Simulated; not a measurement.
# WS2/MoS2: short-period superlattices, part 2 of 4

Aim: gap, minibands and decay constants of WS2/MoS2 superlattices of several periods. The crystals are WS2 2H layers and MoS2 2H layers, on a common net of side 3.17 Å (+0.0 % and +0.0 % against typed lattice constants near PBE's). Layer spacings come from each crystal relaxed along the normal on that net, and the joins take the mean spacing. The stacks are then relaxed. The first steps treat the bulk crystals alone.

PBE+D3(BJ) DFT, plane waves, PAW files (the session's first sound run).

So far, gap on path (eV): step 3 (the bulk crystal and its band edges, crystal WS2 2H layers) 0.878.

### 4. Relaxing along the normal, crystal MoS2 2H layers

This step: PBE+D3(BJ) DFT, plane waves, PAW files.

System of this step: MoS2. Symmetry: P6_3/mmc, No. 194, hexagonal system. Conventional cell: a = 3.170 Å, b = 3.170 Å, c = 12.350 Å, α = 90.00°, β = 90.00°, γ = 120.00°. Nearest to S lie 3 Mo at 2.40 Å. Nearest to Mo lie 6 S at 2.40 Å. Farther neighbours and most contacts between anions are not listed.

The crystal is held to the common net and relaxed along the normal.

File input.yaml:

```yaml
crystal:
  lattice:
    - [3.17, 0.0, 0.0]
    - [-1.585, 2.74530053, 0.0]
    - [0.0, 0.0, 12.35]
  atoms:
    - { symbol: S, position: [0.3333333333, 0.6666666667, 0.0] }
    - { symbol: Mo, position: [0.0, 0.0, 0.1263157895] }
    - { symbol: S, position: [0.3333333333, 0.6666666667, 0.2526315789] }
    - { symbol: S, position: [0.0, 0.0, 0.5] }
    - { symbol: Mo, position: [0.3333333333, 0.6666666667, 0.6263157895] }
    - { symbol: S, position: [0.0, 0.0, 0.7526315789] }
kpoints:
  mp_grid: { grid: [8, 8, 2] }
scf:
  occupations: { method: fixed }
  max_iter: 120
hamiltonian:
  xc: pbe
  dispersion: d3bj
output: {}
relax:
  f_tol: 0.01
  max_steps: 40
  cell: { fix: [a, b, angles] }
```

Run with:

```console
$ dft run input.yaml --threads 4 --pin off --max-ram 10240MiB --backend cpu --events-out ev --progress --plain --runs-dir out
```

Numbers of over 12 decimals in the logs are rounded to 6 here.

The program printed:

```text
[...]
Crystal: 6 atoms, lattice volume = 107.477 Å³
Basis set: ecut = 420 eV, 2081 PW (Γ), exchange–correlation on 48×48×180 points (8 copies of the dense FFT grid, shifted against one another)
Bands: 32, of which v1, the nominal top of the filled ones, is band 26 counted from 1 (25 counted from 0)
Symmetry: 24 space group operations
[...]
k-points: 20 of 128
[...]
SCF iter   1: F=—  HF=-13528.065612 eV  |F-HF|=—  |Δ(HF+E_count)|=         —  Δρ=5.47e-3  dr2=7.29e-3  ethr=1.77e-3  ⟨swp⟩=5.0  Hψ=2331  notcnv=0  defer=61
[...]
SCF iter   6: F=-13528.079723 eV  HF=-13528.079723 eV  |F-HF|=1.29e-8  |Δ(HF+E_count)|=   1.91e-6  Δρ=8.43e-6  dr2=9.65e-8  ethr=1.92e-10  ⟨swp⟩=3.7  Hψ=2708  notcnv=0
SCF 1 converged in 6 iterations: F = -13528.079723 eV  dr2 = 9.65e-8
[...]
relax step   1: F+E_penalty+E_count = -13528.07972329 eV  Δ(F+E_penalty+E_count) = +0.000e0 eV  max|allowed force component| = 3.589e-2 eV/Å  Δτ_max = 0.0000 Å  P = -1.515 GPa  Ω = 107.477 Å³  fix = [a, b, alpha, beta, gamma]  reactions: a -1.847, b -1.847 GPa  (6 SCF iters, dr2 threshold 1.00e-7 eV, accepted)
Crystal: 6 atoms, lattice volume = 103.858 Å³
Basis set: ecut = 420 eV, 2031 PW (Γ), exchange–correlation on 48×48×180 points (8 copies of the dense FFT grid, shifted against one another)
[...]
SCF iter   6: F=-13528.087134 eV  HF=-13528.087134 eV  |F-HF|=1.78e-7  |Δ(HF+E_count)|=   5.88e-6  Δρ=8.15e-6  dr2=5.80e-8  ethr=1.15e-9  ⟨swp⟩=3.9  Hψ=2561  notcnv=0
SCF 2 converged in 6 iterations: F = -13528.087134 eV  dr2 = 5.80e-8
relax step   2: F+E_penalty+E_count = -13528.08713375 eV  Δ(F+E_penalty+E_count) = -7.410e-3 eV  max|allowed force component| = 6.734e-2 eV/Å  Δτ_max = 0.0548 Å  P = -1.224 GPa  Ω = 103.858 Å³  energy of the carried Pulay correction = +4.167e-4 eV  fix = [a, b, alpha, beta, gamma]  reactions: a -1.914, b -1.914 GPa  (6 SCF iters, dr2 threshold 6.00e-7 eV, accepted)
Crystal: 6 atoms, lattice volume = 105.203 Å³
Basis set: ecut = 420 eV, 2045 PW (Γ), exchange–correlation on 48×48×180 points (8 copies of the dense FFT grid, shifted against one another)
[...]
SCF iter   6: F=-13528.089764 eV  HF=-13528.089764 eV  |F-HF|=3.32e-8  |Δ(HF+E_count)|=   1.11e-6  Δρ=3.72e-6  dr2=1.36e-8  ethr=5.45e-10  ⟨swp⟩=3.2  Hψ=2477  notcnv=0
SCF 3 converged in 6 iterations: F = -13528.089764 eV  dr2 = 1.36e-8
relax step   3: F+E_penalty+E_count = -13528.08976434 eV  Δ(F+E_penalty+E_count) = -2.631e-3 eV  max|allowed force component| = 2.267e-2 eV/Å  Δτ_max = 0.0231 Å  P = -1.150 GPa  Ω = 105.203 Å³  energy of the carried Pulay correction = +2.602e-4 eV  fix = [a, b, alpha, beta, gamma]  reactions: a -1.759, b -1.759 GPa  (6 SCF iters, dr2 threshold 2.83e-7 eV, accepted)
[...]
relax step   4: F+E_penalty+E_count = -13528.08992715 eV  Δ(F+E_penalty+E_count) = -1.628e-4 eV  max|allowed force component| = 9.553e-4 eV/Å  Δτ_max = 0.0039 Å  P = -1.207 GPa  Ω = 104.999 Å³  energy of the carried Pulay correction = +2.838e-4 eV  fix = [a, b, alpha, beta, gamma]  reactions: a -1.809, b -1.809 GPa  (6 SCF iters, dr2 threshold 3.21e-8 eV, accepted)
Basis set: ecut = 420 eV, 2045 PW (Γ), exchange–correlation on 48×48×162 points (8 copies of the dense FFT grid, shifted against one another)
[...]
SCF iter   4: F=-13528.089638 eV  HF=-13528.089638 eV  |F-HF|=3.27e-11  |Δ(HF+E_count)|=  3.78e-10  Δρ=2.94e-7  dr2=3.28e-11  ethr=1.00e-12  ⟨swp⟩=5.0  Hψ=2441  notcnv=0
SCF 5 converged in 4 iterations: F = -13528.089638 eV  dr2 = 3.28e-11
relax step   5: F+E_penalty+E_count = -13528.08963758 eV  Δ(F+E_penalty+E_count) = +2.896e-4 eV  max|allowed force component| = 9.889e-4 eV/Å  Δτ_max = 0.0000 Å  P = -1.206 GPa  Ω = 104.999 Å³  fix = [a, b, alpha, beta, gamma]  reactions: a -1.809, b -1.809 GPa  stress off target by 7.91e-4 GPa on what of the cell is left free  SCF on the basis re-selected at this cell (its energy is not comparable with the rows above)  (4 SCF iters)
[...]
SCF converged after 4 iterations
Free energy (F): -13528.089638 eV
[...]
Internal energy: -13528.089638 eV  (E = F + TS)
E sigma→0 (E₀):  -13528.089638 eV
Fermi energy:    11.340521 eV
[...]
--- Forces (eV/Å), atoms counted from 1 ---
  atom   1  S      0.00000000     0.00000000    -0.00098891
  atom   2  Mo     0.00000000     0.00000000     0.00000000
  atom   3  S      0.00000000     0.00000000     0.00098891
  atom   4  S      0.00000000    -0.00000000    -0.00098891
  atom   5  Mo     0.00000000    -0.00000000     0.00000000
  atom   6  S     -0.00000000    -0.00000000     0.00098891
  max |Σ_I F_I| component: 3.70e-17 eV/Å
--- Stress (GPa, compression-positive) ---
       -1.808922      -0.000000       0.000000
        0.000000      -1.808922       0.000000
        0.000000       0.000000      -0.000791
  P = ⅓ Tr σ = -1.2062 GPa (-12.062 kbar)
--- Relaxed structure (4 steps of the walk, 4 accepted, 1 SCFs on fresh bases) ---
[...]
cell:  # Å, volume = 104.9990 Å³
    - [3.170000, 0, 0.0]
    - [-1.585000, 2.745301, 0.0]
    - [0.0, 0.0, 12.065236]
  atoms:
    - { symbol: S, position: [0.333333, 0.666667, -0.00288637] }
    - { symbol: Mo, position: [9.251858539620014e-18, -5.088522196306344e-17, 0.126316] }
    - { symbol: S, position: [0.333333, 0.666667, 0.255518] }
    - { symbol: S, position: [9.251858539620051e-18, -5.0885221963063356e-17, 0.497114] }
    - { symbol: Mo, position: [0.333333, 0.666667, 0.626316] }
    - { symbol: S, position: [9.251858539620057e-18, -5.0885221963063356e-17, 0.755518] }
```

Run time: 5.7 s. Hardware: 4 threads of Intel Xeon Platinum 8259CL at 2.50GHz (Skylake/Cascade Lake), shared host; peak memory 0.56 GiB; 19 s of CPU time.

Step by step:

```csv
step,energy less that of the first step (eV),largest force component (eV/Å),pressure (GPa),volume (Å³)
1,0.0000,0.0359,-1.52,107.48
2,-0.0074,0.0673,-1.22,103.86
3,-0.0100,0.0227,-1.15,105.20
4,-0.0102,0.0010,-1.21,105.00
5*,-0.0099,0.0010,-1.21,105.00
```

Relaxation steps marked * repeat the geometry before them on a plane-wave basis chosen anew for their cell, so energy and pressure can jump there.

The run keeps the 24 symmetry operations that it works with, so distortions that break them were not tested.

```csv
"conventional cell, symmetrised",before,after,change
a (Å),3.170,3.170,+0.0 %
b (Å),3.170,3.170,+0.0 %
c (Å),12.350,12.065,-2.3 %
volume (Å³/atom),17.91,17.50,-2.3 %
```

The atoms that moved most (Å, as changes of fractional coordinates times the final cell):

```csv
atom,dx,dy,dz,length
S1,0.000,0.000,-0.035,0.035
S4,0.000,0.000,-0.035,0.035
S6,0.000,0.000,0.035,0.035
S3,0.000,0.000,0.035,0.035
```

The relaxed structure:

```xyz
6
Lattice="3.1700 0.0000 0.0000 -1.5850 2.7453 0.0000 0.0000 0.0000 12.0652" Properties=species:S:1:pos:R:3 pbc="T T T"
S     0.0000    1.8302   -0.0348
Mo    0.0000    0.0000    1.5240
S     0.0000    1.8302    3.0829
S     0.0000    0.0000    5.9978
Mo    0.0000    1.8302    7.5566
S     0.0000    0.0000    9.1155
```

This step gave:

| Item | Value |
| --- | --- |
| free energy | -13528.0896 eV |
| Fermi energy | 11.34 eV |
| pressure | -1.206 GPa |

The relaxation ends with a largest force component of 9.9e-4 eV/Å.

### 5. The bulk crystal and its band edges, crystal MoS2 2H layers

This step: PBE DFT, plane waves, PAW files.

The band edges of the next crystal.

File input.yaml:

```yaml
crystal:
  lattice:
    - [3.17, 0.0, 0.0]
    - [-1.585, 2.74530053, 0.0]
    - [0.0, 0.0, 12.0652362012]
  atoms:
    - { symbol: S, position: [0.3333333333, 0.6666666667, -0.0028863744] }
    - { symbol: Mo, position: [0.0, 0.0, 0.1263157895] }
    - { symbol: S, position: [0.3333333333, 0.6666666667, 0.2555179533] }
    - { symbol: S, position: [0.0, 0.0, 0.4971136256] }
    - { symbol: Mo, position: [0.3333333333, 0.6666666667, 0.6263157895] }
    - { symbol: S, position: [0.0, 0.0, 0.7555179533] }
kpoints:
  mp_grid: { grid: [12, 12, 2] }
  band_path: { path: [VBM, CBM], npoints: 24 }
scf:
  occupations: { method: fixed }
  max_iter: 120
hamiltonian:
  xc: pbe
output:
  eigenvalues: true
checkpoint:
  write: MoS2.run
  compress: false
  write_wavefunctions: false
```

The program printed:

```text
[...]
Crystal: 6 atoms, lattice volume = 104.999 Å³
Basis set: ecut = 420 eV, 2045 PW (Γ)
Bands: 32, of which v1, the nominal top of the filled ones, is band 26 counted from 1 (25 counted from 0)
Symmetry: 24 space group operations
[...]
k-points: 38 of 288
[...]
SCF iter   1: F=—  HF=-13525.480635 eV  |F-HF|=—  |Δ(HF+E_count)|=         —  Δρ=5.58e-3  dr2=8.92e-3  ethr=1.77e-3  ⟨swp⟩=5.0  Hψ=4416  notcnv=0  defer=119
[...]
SCF iter   6: F=-13525.493977 eV  HF=-13525.493977 eV  |F-HF|=4.64e-8  |Δ(HF+E_count)|=   1.32e-6  Δρ=8.89e-6  dr2=7.94e-8  ethr=1.92e-10  ⟨swp⟩=7.7  Hψ=5130  notcnv=0
SCF 1 converged in 6 iterations: F = -13525.493977 eV  dr2 = 7.94e-8
[...]
SCF converged after 6 iterations
Free energy (F): -13525.493977 eV
[...]
Internal energy: -13525.493977 eV  (E = F + TS)
E sigma→0 (E₀):  -13525.493977 eV
Fermi energy:    11.340587 eV
[...]
--- Band table (eV; the first three rows and the last of 38) ---
  k-point 0: bands = [... 22 lower, 9.0821, 10.0997, 10.2522, 11.3406, 13.3239, 13.3239, 13.3582, 13.3582, ... 2 higher]
  k-point 1: bands = [... 22 lower, 9.0509, 9.0509, 11.0854, 11.0854, 13.3277, 13.3277, 13.3277, 13.3277, ... 2 higher]
  k-point 2: bands = [... 22 lower, 9.1679, 10.1101, 10.3415, 11.1027, 13.2164, 13.2608, 13.3479, 13.3494, ... 2 higher]
  k-point 37: bands = [... 22 lower, 8.3772, 8.3772, 10.5254, 10.5254, 12.2648, 12.2648, 13.5459, 13.5459, ... 2 higher]
```

The job ended after 4.3 s (4 threads; peak memory 0.55 GiB).

Numbers from this step:

```yaml
free_energy: -13525.4940 eV
gap_on_the_k_mesh: 0.7700 eV
gap_on_path: 0.7568 eV, by band count; negative where bands overlap
edge_places_on_path: 0, 0.7020 1/A along the path
```

Electronic bands along the path, in eV, zero at the Fermi level (highest filled level under fixed occupations); v1 is the highest filled band, c1 the lowest empty one:

```csv
point,v4,v3,v2,v1,c1,c2,c3,c4
VBM,-2.26,-1.24,-1.09,0.00,1.98,1.98,2.02,2.02
halfway,-2.01,-1.25,-1.06,-0.74,1.45,1.67,1.81,1.93
CBM,-1.89,-1.80,-1.62,-1.57,0.76,1.58,1.63,1.72
```

The searched edges give 0.757 eV, against 0.770 eV on the mesh.

### 6. Relaxation, stack WS2 6 / MoS2 24, atomic layers of each crystal 6×24

This step: PBE+D3(BJ) DFT, plane waves, PAW files.

System of this step: WS2 (6) / MoS2 (24). The cell holds 30 atoms: 20 S, 2 W and 8 Mo. Cell: a = 3.170 Å, b = 3.170 Å, c = 60.385 Å, α = 90.0°, β = 90.0°, γ = 120.0°. Regions: 0: WS2, 6 atoms (4 S and 2 W); 1: MoS2, 24 atoms (16 S and 8 Mo). The structure's axis is c.

The stack is relaxed at a fixed cell, since the spacings at the joins were only estimated. The total length stays as laid.

File input.yaml:

```yaml
crystal:
  lattice:
    - [3.17, 0.0, 0.0]
    - [-1.585, 2.74530053, 0.0]
    - [0.0, 0.0, 60.3853275409]
  atoms:
    - { symbol: S, position: [0.3333333333, 0.6666666667, 0.0] }
    - { symbol: W, position: [0.0, 0.0, 0.0259832991] }
    - { symbol: S, position: [0.3333333333, 0.6666666667, 0.0519665982] }
    - { symbol: S, position: [0.0, 0.0, 0.1003917941] }
    - { symbol: W, position: [0.3333333333, 0.6666666667, 0.1263750932] }
    - { symbol: S, position: [0.0, 0.0, 0.1523583923] }
    - { symbol: S, position: [0.3333333333, 0.6666666667, 0.2007068935] }
    - { symbol: Mo, position: [0.0, 0.0, 0.226522016] }
    - { symbol: S, position: [0.3333333333, 0.6666666667, 0.2523371384] }
    - { symbol: S, position: [0.0, 0.0, 0.300608945] }
    - { symbol: Mo, position: [0.3333333333, 0.6666666667, 0.3264240674] }
    - { symbol: S, position: [0.0, 0.0, 0.3522391899] }
    - { symbol: S, position: [0.3333333333, 0.6666666667, 0.4005109965] }
    - { symbol: Mo, position: [0.0, 0.0, 0.4263261189] }
    - { symbol: S, position: [0.3333333333, 0.6666666667, 0.4521412414] }
    - { symbol: S, position: [0.0, 0.0, 0.5004130479] }
    - { symbol: Mo, position: [0.3333333333, 0.6666666667, 0.5262281704] }
    - { symbol: S, position: [0.0, 0.0, 0.5520432928] }
    - { symbol: S, position: [0.3333333333, 0.6666666667, 0.6003150994] }
    - { symbol: Mo, position: [0.0, 0.0, 0.6261302219] }
    - { symbol: S, position: [0.3333333333, 0.6666666667, 0.6519453443] }
    - { symbol: S, position: [0.0, 0.0, 0.7002171509] }
    - { symbol: Mo, position: [0.3333333333, 0.6666666667, 0.7260322734] }
    - { symbol: S, position: [0.0, 0.0, 0.7518473958] }
    - { symbol: S, position: [0.3333333333, 0.6666666667, 0.8001192024] }
    - { symbol: Mo, position: [0.0, 0.0, 0.8259343248] }
    - { symbol: S, position: [0.3333333333, 0.6666666667, 0.8517494473] }
    - { symbol: S, position: [0.0, 0.0, 0.9000212539] }
    - { symbol: Mo, position: [0.3333333333, 0.6666666667, 0.9258363763] }
    - { symbol: S, position: [0.0, 0.0, 0.9516514988] }
kpoints:
  mp_grid: { grid: [12, 12, 2] }
scf:
  occupations: { method: fixed }
  max_iter: 120
hamiltonian:
  xc: pbe
  dispersion: d3bj
output:
  eigenvalues: false
  forces: true
relax:
  f_tol: 0.02
  max_steps: 40
```

The program printed:

```text
settings of this run that can trade accuracy for cost: output.eigenvalues: false. Do not mix this run's numbers with those of runs without the same settings; the input reference describes each key
[...]
Crystal: 30 atoms, lattice volume = 525.510 Å³
Basis set: ecut = 420 eV, 10245 PW (Γ), exchange–correlation on 48×48×810 points (8 copies of the dense FFT grid, shifted against one another)
Bands: 160, of which v1, the nominal top of the filled ones, is band 130 counted from 1 (129 counted from 0)
Symmetry: 12 space group operations
[...]
k-points: 38 of 288
[...]
SCF iter   1: F=—  HF=-78497.623181 eV  |F-HF|=—  |Δ(HF+E_count)|=         —  Δρ=5.50e-3  dr2=7.80e-2  ethr=1.77e-3  ⟨swp⟩=5.0  Hψ=20601  notcnv=0  defer=796
[...]
SCF iter   7: F=-78497.675557 eV  HF=-78497.675558 eV  |F-HF|=5.33e-7  |Δ(HF+E_count)|=   2.08e-6  Δρ=1.44e-5  dr2=1.95e-6  ethr=3.85e-9  ⟨swp⟩=4.1  Hψ=19158  notcnv=0
SCF 1 converged in 7 iterations: F = -78497.675557 eV  dr2 = 1.95e-6
[...]
relax step   1: F+E_penalty+E_count = -78497.67555698 eV  Δ(F+E_penalty+E_count) = +0.000e0 eV  max|allowed force component| = 4.558e-3 eV/Å  Δτ_max = 0.0000 Å  (7 SCF iters, dr2 threshold 1.00e-5 eV, accepted)
[...]
SCF iter   4: F=-78497.675558 eV  HF=-78497.675558 eV  |F-HF|=4.19e-8  |Δ(HF+E_count)|=   7.45e-8  Δρ=1.88e-6  dr2=5.03e-8  ethr=3.85e-11  ⟨swp⟩=4.1  Hψ=19153  notcnv=0
SCF 2 converged in 4 iterations: F = -78497.675558 eV  dr2 = 5.03e-8
relax step   2: F+E_penalty+E_count = -78497.67555803 eV  Δ(F+E_penalty+E_count) = -1.053e-6 eV  max|allowed force component| = 4.279e-3 eV/Å  Δτ_max = 0.0000 Å  (4 SCF iters, accepted)
SCF converged after 4 iterations
Free energy (F): -78497.675558 eV
[...]
Internal energy: -78497.675558 eV  (E = F + TS)
E sigma→0 (E₀):  -78497.675558 eV
Fermi energy:    11.507500 eV
[...]
--- Forces (eV/Å), atoms counted from 1 ---
  atom   1  S     -0.00000000    -0.00000000    -0.00427887
  atom   2  W     -0.00000000     0.00000000     0.00250289
  atom   3  S     -0.00000000    -0.00000000     0.00174878
  atom   4  S     -0.00000000     0.00000000    -0.00174878
  atom   5  W      0.00000000     0.00000000    -0.00250289
  atom   6  S     -0.00000000     0.00000000     0.00427887
  atom   7  S      0.00000000    -0.00000000     0.00273932
  atom   8  Mo    -0.00000000    -0.00000000    -0.00303650
  atom   9  S     -0.00000000    -0.00000000     0.00045153
  atom  10  S      0.00000000     0.00000000    -0.00095912
  atom  11  Mo     0.00000000     0.00000000    -0.00009396
  atom  12  S      0.00000000     0.00000000     0.00086545
  atom  13  S      0.00000000    -0.00000000    -0.00087693
  atom  14  Mo    -0.00000000     0.00000000    -0.00000530
  atom  15  S      0.00000000     0.00000000     0.00086414
  atom  16  S      0.00000000     0.00000000    -0.00087252
  atom  17  Mo    -0.00000000     0.00000000    -0.00000344
  atom  18  S      0.00000000    -0.00000000     0.00087127
  atom  19  S      0.00000000     0.00000000    -0.00087127
  atom  20  Mo     0.00000000    -0.00000000     0.00000344
  atom  21  S      0.00000000    -0.00000000     0.00087252
  atom  22  S      0.00000000    -0.00000000    -0.00086414
  atom  23  Mo     0.00000000    -0.00000000     0.00000530
  atom  24  S      0.00000000    -0.00000000     0.00087693
  atom  25  S      0.00000000     0.00000000    -0.00086545
  atom  26  Mo     0.00000000     0.00000000     0.00009396
  atom  27  S      0.00000000    -0.00000000     0.00095912
  atom  28  S     -0.00000000     0.00000000    -0.00045153
  atom  29  Mo     0.00000000     0.00000000     0.00303650
  atom  30  S     -0.00000000     0.00000000    -0.00273932
  max |Σ_I F_I| component: 1.04e-17 eV/Å
--- Relaxed structure (2 steps of the walk, 2 accepted, 0 SCFs on fresh bases) ---
  F+E_penalty+E_count = -78497.67555803 eV   max|allowed force component| = 4.279e-3 eV/Å
  atoms:
    - { symbol: S, position: [0.333333, 0.666667, -9.99998723873648e-12] }
    - { symbol: W, position: [9.251858539620032e-18, -5.0885221963063406e-17, 0.025983] }
    - { symbol: S, position: [0.333333, 0.666667, 0.05196659819] }
    - { symbol: S, position: [9.251858539620032e-18, -5.0885221963063406e-17, 0.100392] }
    - { symbol: W, position: [0.333333, 0.666667, 0.12637509319] }
    - { symbol: S, position: [9.251858539620032e-18, -5.0885221963063406e-17, 0.152358] }
    - { symbol: S, position: [0.333333, 0.666667, 0.20070689349] }
    - { symbol: Mo, position: [9.251858539620032e-18, -5.0885221963063406e-17, 0.226522] }
    - { symbol: S, position: [0.333333, 0.666667, 0.25233713839] }
    - { symbol: S, position: [9.251858539620032e-18, -5.0885221963063406e-17, 0.30060894499] }
    - { symbol: Mo, position: [0.333333, 0.666667, 0.32642406744] }
    - { symbol: S, position: [9.251858539620032e-18, -5.0885221963063406e-17, 0.352239] }
    - { symbol: S, position: [0.333333, 0.666667, 0.400511] }
    - { symbol: Mo, position: [9.251858539620032e-18, -5.0885221963063406e-17, 0.426326] }
    - { symbol: S, position: [0.333333, 0.666667, 0.452141] }
[...]
- { symbol: Mo, position: [0.333333, 0.666667, 0.52622817039] }
[...]
- { symbol: S, position: [0.333333, 0.666667, 0.600315] }
    - { symbol: Mo, position: [9.251858539620032e-18, -5.0885221963063406e-17, 0.626130] }
    - { symbol: S, position: [0.333333, 0.666667, 0.65194534434] }
[...]
- { symbol: Mo, position: [0.333333, 0.666667, 0.72603227339] }
    - { symbol: S, position: [9.251858539620032e-18, -5.0885221963063406e-17, 0.751847] }
    - { symbol: S, position: [0.333333, 0.666667, 0.80011920239] }
    - { symbol: Mo, position: [9.251858539620032e-18, -5.0885221963063406e-17, 0.82593432484] }
    - { symbol: S, position: [0.333333, 0.666667, 0.85174944729] }
    - { symbol: S, position: [9.251858539620032e-18, -5.0885221963063406e-17, 0.900021] }
    - { symbol: Mo, position: [0.333333, 0.666667, 0.925836] }
    - { symbol: S, position: [9.251858539620032e-18, -5.0885221963063406e-17, 0.951651] }
[...]
```

It took 60 s on 4 threads; peak memory 3.4 GiB; 3.9 min of CPU time.

No atom moved by 0.005 Å in the relaxation.

Numbers from this step:

```yaml
free_energy: -78497.6756 eV
fermi_energy: 11.51 eV
```

The largest force component on a free atom ends at 0.0043 eV/Å.

[end of part 2 of 4]

[Logs are printed without paths, hosts, clocks, repeated set-up lines and the standing remarks that a program may print on its own settings, such as how far it seeks lower states.]

[Hosts, paths, dates, database ids (printed as entryN), source tags and the programs' standing remarks are cut or masked in the printed files.]
